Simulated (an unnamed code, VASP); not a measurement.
# Cross-check of AlGa5P6 between VASP and the unnamed code, part 2 of 2

Aim: how closely do two programs agree when they are given the same cell, functional and k mesh? The cell is taken from a series of runs on this material, whose earlier steps may have relaxed, scaled, displaced or heated it; both programs get it as it stands.

VASP 6.6.1 and the unnamed code.

So far: The structure; the unnamed code: single point, PBEsol, spin-orbit coupling.

## (3) VASP: single point, PBEsol, spin-orbit coupling

Level of this step: PBEsol, spin-orbit coupling; plane waves and PAW (Ga_d, P, Al) (VASP).

The same cell, functional and mesh now go to VASP, with its own data sets.

Lines of VASP's logs that name or quote its potential files are left out.

INCAR

```
SYSTEM = AlGa5P6
PREC = Accurate
ENCUT = 500
EDIFF = 1E-06
NELM = 200
ISMEAR = 0
SIGMA = 0.01
LREAL = .FALSE.
ALGO = Normal
GGA = PS
LNONCOLLINEAR = .TRUE.
MAGMOM = 0 0 0 0 0 0 0 0 0 0 0 0 0 0 0 0 0 0 0 0 0 0 0 0 0 0 0 0 0 0 0 0 0 0 0 0
NBANDS = 122
GGA_COMPAT = .FALSE.
LASPH = .TRUE.
LSORBIT = .TRUE.
LORBIT = 11
LWAVE = .FALSE.
LCHARG = .FALSE.
ISIF = 2
EFERMI = MIDGAP
KPAR = 2
```

POSCAR

```
AlGa5P6
1.0
    3.8531237475      0.0000000000      0.0000000000
    0.0000000000      3.8531242371      0.0000000000
    0.0000000000      0.0000000000     16.3099893427
Ga P Al
5 6 1
Direct
    0.0000000000      0.0000000000      0.0423045016
    0.5000000000      0.5000000000      0.2086569682
    0.0000000000      0.0000000000      0.3749937784
    0.5000000000      0.5000000000      0.5413305886
    0.0000000000      0.0000000000      0.7076830552
    0.5000000000      0.0000000000      0.1255142078
    0.0000000000      0.5000000000      0.2918238583
    0.5000000000      0.0000000000      0.4581636985
    0.0000000000      0.5000000000      0.6244733491
    0.5000000000      0.0000000000      0.7912032263
    0.0000000000      0.5000000000      0.9587843306
    0.5000000000      0.5000000000      0.8749937784
```

KPOINTS

```
Automatic mesh
0
Gamma
6 6 2
0 0 0
```

PAW data sets: Ga_d, P and Al (PBE family, release 64).

On the command line:

```bash
$ mpirun -np 2 vasp_ncl
```

Output:

```text
[banner, memory and clock lines left out]
running    2 mpi-ranks, on    1 nodes
 distrk:  each k-point on    1 cores,    2 groups
 distr:  one band on    1 cores,    1 groups

 POSCAR found type information on POSCAR GaP Al
 POSCAR found :  3 types and      12 ions
|                                                                             |
|               ----> ADVICE to this user running VASP <----                  |
|                                                                             |
|     You enforced a specific xc type in the INCAR file but a different       |
|     [... a line on the potential file left out ...]
|     I HOPE YOU KNOW WHAT YOU ARE DOING!                                     |
|                                                                             |

 LDA part: xc-table for (Slater+PW92), standard interpolation
 POSCAR, INCAR and KPOINTS ok, starting setup
 FFT: planning ... GRIDC
 FFT: planning ... GRID_SOFT
 FFT: planning ... GRID
 WAVECAR not read
 entering main loop
       N       E                     dE             d eps       ncg     rms          rms(c)
DAV:   1     0.106456109682E+04    0.10646E+04   -0.38440E+04  5296   0.220E+03
DAV:   2     0.193190460458E+03   -0.87137E+03   -0.83128E+03  4968   0.652E+02
DAV:   3    -0.384668738331E+02   -0.23166E+03   -0.21619E+03  6184   0.218E+02
DAV:   4    -0.605121506449E+02   -0.22045E+02   -0.21618E+02  5630   0.663E+01
DAV:   5    -0.623895084234E+02   -0.18774E+01   -0.18690E+01  7548   0.196E+01    0.104E+01
DAV:   6    -0.608202482277E+02    0.15693E+01   -0.30203E+00  7220   0.169E+01    0.623E+00
DAV:   7    -0.606095836342E+02    0.21066E+00   -0.17746E+00  5828   0.522E+00    0.191E+00
DAV:   8    -0.605941131868E+02    0.15470E-01   -0.29355E-01  5822   0.577E+00    0.757E-01
DAV:   9    -0.605959234901E+02   -0.18103E-02   -0.52435E-02  6382   0.268E+00    0.303E-01
DAV:  10    -0.605962570623E+02   -0.33357E-03   -0.88544E-03  6486   0.969E-01    0.118E-01
DAV:  11    -0.605964741350E+02   -0.21707E-03   -0.22795E-03  6168   0.416E-01    0.629E-02
DAV:  12    -0.605965794978E+02   -0.10536E-03   -0.43925E-04  6052   0.385E-01    0.189E-02
DAV:  13    -0.605965950892E+02   -0.15591E-04   -0.15862E-04  5886   0.188E-01    0.120E-02
DAV:  14    -0.605966040090E+02   -0.89198E-05   -0.90945E-05  6742   0.720E-02    0.732E-03
DAV:  15    -0.605966046030E+02   -0.59402E-06   -0.13657E-05  5848   0.829E-02    0.258E-03
DAV:  16    -0.605966058123E+02   -0.12093E-05   -0.12695E-05  5292   0.244E-02    0.162E-03
DAV:  17    -0.605966057695E+02    0.42832E-07   -0.55962E-07  3354   0.154E-02
   1 F= -.60596606E+02 E0= -.60596606E+02  d E =0.000000E+00  mag=     0.0000    -0.0000     0.0000
```

OUTCAR, selected parts (step 3):

```text
ion  position               nearest neighbor table
   1  0.000  0.000  0.042-   6 2.36   6 2.36  11 2.36  11 2.36
   2  0.500  0.500  0.209-   6 2.36   6 2.36   7 2.36   7 2.36
   3  0.000  0.000  0.375-   8 2.36   8 2.36   7 2.36   7 2.36
   4  0.500  0.500  0.541-   9 2.36   9 2.36   8 2.36   8 2.36
   5  0.000  0.000  0.708-   9 2.36   9 2.36  10 2.36  10 2.36
   6  0.500  0.000  0.126-   2 2.36   2 2.36   1 2.36   1 2.36
   7  0.000  0.500  0.292-   2 2.36   2 2.36   3 2.36   3 2.36
   8  0.500  0.000  0.458-   4 2.36   4 2.36   3 2.36   3 2.36
   9  0.000  0.500  0.624-   4 2.36   4 2.36   5 2.36   5 2.36
  10  0.500  0.000  0.791-   5 2.36   5 2.36  12 2.36  12 2.36
  11  0.000  0.500  0.959-   1 2.36   1 2.36  12 2.36  12 2.36
  12  0.500  0.500  0.875-  11 2.36  11 2.36  10 2.36  10 2.36

  LATTYP: Found a simple tetragonal cell.
 ALAT       =     3.8531237475
 C/A-ratio  =     4.2329264284

 Subroutine GETGRP returns: Found  8 space group operations
 (whereof  4 operations were pure point group operations)

The static configuration has the point symmetry C_2v.
 The point group associated with its full space group is D_2d.

 Found     20 irreducible k-points:

   k-points           NKPTS =     20   k-points in BZ     NKDIM =     20   number of bands    NBANDS=    122

   dimension x,y,z NGX =    28 NGY =   28 NGZ =  120
   dimension x,y,z NGXF=    56 NGYF=   56 NGZF=  240

   ENCUT  =  500.0 eV  36.75 Ry    6.06 a.u.   7.03  7.03 29.74*2*pi/ulx,y,z

   NELECT =      98.0000    total number of electrons

 k-points in reciprocal lattice and weights: Automatic mesh
   0.00000000  0.00000000  0.00000000       0.014
   0.16666667  0.00000000  0.00000000       0.056
   0.33333333  0.00000000  0.00000000       0.056
   0.50000000  0.00000000  0.00000000       0.028
   0.16666667  0.16666667  0.00000000       0.056
   0.33333333  0.16666667  0.00000000       0.111
   0.50000000  0.16666667  0.00000000       0.056
   0.33333333  0.33333333  0.00000000       0.056
   0.50000000  0.33333333  0.00000000       0.056
[...]
0.50000000  0.33333333  0.50000000       0.056
   0.50000000  0.50000000  0.50000000       0.014

 average (electrostatic) potential at core
       1 -65.1085       2 -65.0877       3 -65.0871       4 -65.0877       5 -65.1085
       6 -83.2851       7 -83.2838       8 -83.2838       9 -83.2851      10 -83.0605
      11 -83.0605      12 -75.0375

 E-fermi :   5.3239

 k-point     1 :       0.0000    0.0000    0.0000
  band No.  band energies     occupation
    ...
     94       4.5503      1.00000
     95       4.6293      1.00000
     96       4.6293      1.00000
     97       4.6320      1.00000
     98       4.6320      1.00000
     99       6.0667      0.00000
    100       6.0667      0.00000
    101       6.2690      0.00000
    102       6.2690      0.00000
    103       6.3136      0.00000
    ...

 k-point     2 :       0.1667    0.0000    0.0000
  band No.  band energies     occupation
    ...
     94       3.8424      1.00000
     95       3.9681      1.00000
     96       3.9826      1.00000
     97       4.5013      1.00000
     98       4.5046      1.00000
     99       6.4200      0.00000
    100       6.4210      0.00000
    101       6.8728      0.00000
    102       6.8729      0.00000
    103       6.9663      0.00000
    ...

 k-point     3 :       0.3333    0.0000    0.0000
  band No.  band energies     occupation
    ...
     94       3.7597      1.00000
     95       3.7842      1.00000
     96       3.7858      1.00000
     97       4.1137      1.00000
     98       4.1177      1.00000
     99       6.4670      0.00000
    100       6.4683      0.00000
    101       6.6858      0.00000
    102       6.6866      0.00000
    103       7.0499      0.00000
    ...

  Total       -0.1012786     -0.1012787     -0.0979707      0.0000000      0.0000000      0.0000000
  in kB       -0.6701141     -0.6701143     -0.6482270      0.0000000      0.0000000      0.0000000
  external PRESSURE =      -0.6628185 kB  Pullay stress =       0.0000000 kB

  energy-cutoff  :      500.00
  volume of cell :      242.15
      direct lattice vectors                 reciprocal lattice vectors
     3.853123748  0.000000000  0.000000000     0.259529687  0.000000000  0.000000000
     0.000000000  3.853124237  0.000000000     0.000000000  0.259529654  0.000000000
     0.000000000  0.000000000 16.309989343     0.000000000  0.000000000  0.061312119

 POSITION                                       TOTAL-FORCE (eV/Angst)
 -----------------------------------------------------------------------------------
      0.00000      0.00000      0.68999         0.000000      0.000000     -0.001408
      1.92656      1.92656      3.40319         0.000000      0.000000     -0.000563
      0.00000      0.00000      6.11614         0.000000      0.000000      0.000000
      1.92656      1.92656      8.82910         0.000000      0.000000      0.000563
      0.00000      0.00000     11.54230         0.000000      0.000000      0.001408
      1.92656      0.00000      2.04714         0.000000      0.000000     -0.000589
      0.00000      1.92656      4.75964         0.000000      0.000000      0.000043
      1.92656      0.00000      7.47265         0.000000      0.000000     -0.000043
      0.00000      1.92656     10.18515         0.000000      0.000000      0.000589
      1.92656      0.00000     12.90452         0.000000      0.000000     -0.012100
      0.00000      1.92656     15.63776         0.000000      0.000000      0.012100
      1.92656      1.92656     14.27114         0.000000      0.000000     -0.000000
 -----------------------------------------------------------------------------------
    total drift:                                0.000000      0.000000     -0.000053

  FREE ENERGIE OF THE ION-ELECTRON SYSTEM (eV)
  ---------------------------------------------------
  free  energy   TOTEN  =       -60.5966057695 eV

  energy  without entropy=      -60.5966057695  energy(sigma->0) =      -60.59660577

 Spin-Orbit-Coupling matrix elements
 Ion:    1  E_soc:     -0.0117940
 Ion:    2  E_soc:     -0.0118355
 Ion:    3  E_soc:     -0.0118354
 Ion:    4  E_soc:     -0.0118355
 Ion:    5  E_soc:     -0.0117940
 Ion:    6  E_soc:     -0.0008894
 Ion:    7  E_soc:     -0.0008894
 Ion:    8  E_soc:     -0.0008894
 Ion:    9  E_soc:     -0.0008894
 Ion:   10  E_soc:     -0.0008454
 Ion:   11  E_soc:     -0.0008454
 Ion:   12  E_soc:     -0.0001196

 total charge
# of ion       s       p       d       tot
------------------------------------------
    1        0.863   0.853  10.013  11.729
    2        0.864   0.860  10.013  11.737
    3        0.864   0.859  10.013  11.736
    4        0.864   0.860  10.013  11.737
    5        0.863   0.853  10.013  11.729
    6        1.017   1.512   0.000   2.528
    7        1.017   1.512   0.000   2.529
    8        1.017   1.512   0.000   2.529
    9        1.017   1.512   0.000   2.528
   10        1.012   1.548   0.000   2.561
   11        1.012   1.548   0.000   2.561
   12        0.397   0.390   0.000   0.787
--------------------------------------------------
tot         10.808  13.817  50.065  74.689

 magnetization (x)
# of ion       s       p       d       tot
------------------------------------------
    1        0.000   0.000   0.000   0.000
    2        0.000   0.000   0.000   0.000
    3        0.000   0.000   0.000   0.000
    4        0.000   0.000   0.000   0.000
    5        0.000   0.000   0.000   0.000
    6        0.000   0.000   0.000   0.000
    7        0.000   0.000   0.000   0.000
    8        0.000   0.000   0.000   0.000
    9        0.000   0.000   0.000   0.000
   10        0.000   0.000   0.000   0.000
   11        0.000   0.000   0.000   0.000
   12        0.000   0.000   0.000   0.000
--------------------------------------------------
tot          0.000   0.000   0.000   0.000

 magnetization (y)
# of ion       s       p       d       tot
------------------------------------------
    1        0.000   0.000   0.000   0.000
    2        0.000   0.000   0.000   0.000
    3        0.000   0.000   0.000   0.000
    4        0.000   0.000   0.000   0.000
    5        0.000   0.000   0.000   0.000
    6        0.000   0.000   0.000   0.000
    7        0.000   0.000   0.000   0.000
    8        0.000   0.000   0.000   0.000
    9        0.000   0.000   0.000   0.000
   10        0.000   0.000   0.000   0.000
   11        0.000   0.000   0.000   0.000
   12        0.000   0.000   0.000   0.000
--------------------------------------------------
tot          0.000   0.000   0.000   0.000

 magnetization (z)
# of ion       s       p       d       tot
------------------------------------------
    1        0.000   0.000   0.000   0.000
    2        0.000   0.000   0.000   0.000
    3        0.000   0.000   0.000   0.000
    4        0.000   0.000   0.000   0.000
    5        0.000   0.000   0.000   0.000
    6        0.000   0.000   0.000   0.000
    7        0.000   0.000   0.000   0.000
    8        0.000   0.000   0.000   0.000
    9        0.000   0.000   0.000   0.000
   10        0.000   0.000   0.000   0.000
   11        0.000   0.000   0.000   0.000
   12        0.000   0.000   0.000   0.000
--------------------------------------------------
tot          0.000   0.000   0.000   0.000

[... 3 further parts left out ...]
```

The run ends at a pressure of -0.07 GPa, with forces up to 0.012 eV/Å.

## (4) Comparison

Known differences besides the potentials themselves: spin-orbit coupling enters by fully relativistic files in the unnamed code and inside the spheres in VASP; fixed occupations in the unnamed code, narrow Gaussian smearing in VASP; the cutoff is 420 eV in the unnamed code and 500 eV in VASP; the unnamed code makes its cores anew for this functional, VASP keeps those of its PBE data sets. Total energies have different zeros and are not compared.

Both answers:

| quantity | unnamed code | VASP | difference |
| --- | --- | --- | --- |
| pressure (GPa) | -0.02 | -0.07 | +0.05 |
| gap on the k mesh (eV) | 1.383 | 1.384 | -0.001 |

The largest component of a force difference here is 12 meV/Å. A gap on the mesh is an upper bound, since the band edges may lie between its points.

## (5) What came out

| Item | Value |
| --- | --- |
| difference in gap on the k mesh (single point, PBEsol, spin-orbit coupling) | -5.9e-4 eV |

The difference in gap on the k mesh is -5.9e-4 eV (single point, PBEsol, spin-orbit coupling), within the 0.08 eV picked in this series as the mark of a large difference. How closely two codes agree says nothing of how well the functional describes the real material.

[Lines on the potential files, build, host, timing and source positions are cut from VASP's logs without a mark.]

[Logs are printed without paths, hosts, clocks, repeated set-up lines and the standing remarks that a program may print on its own settings, such as how far it seeks lower states.]

[Hosts, paths, dates, database ids (printed as entryN), source tags and the programs' standing remarks are cut or masked in the printed files.]

[VASP runs that did not converge can be left out without a line of their own.]
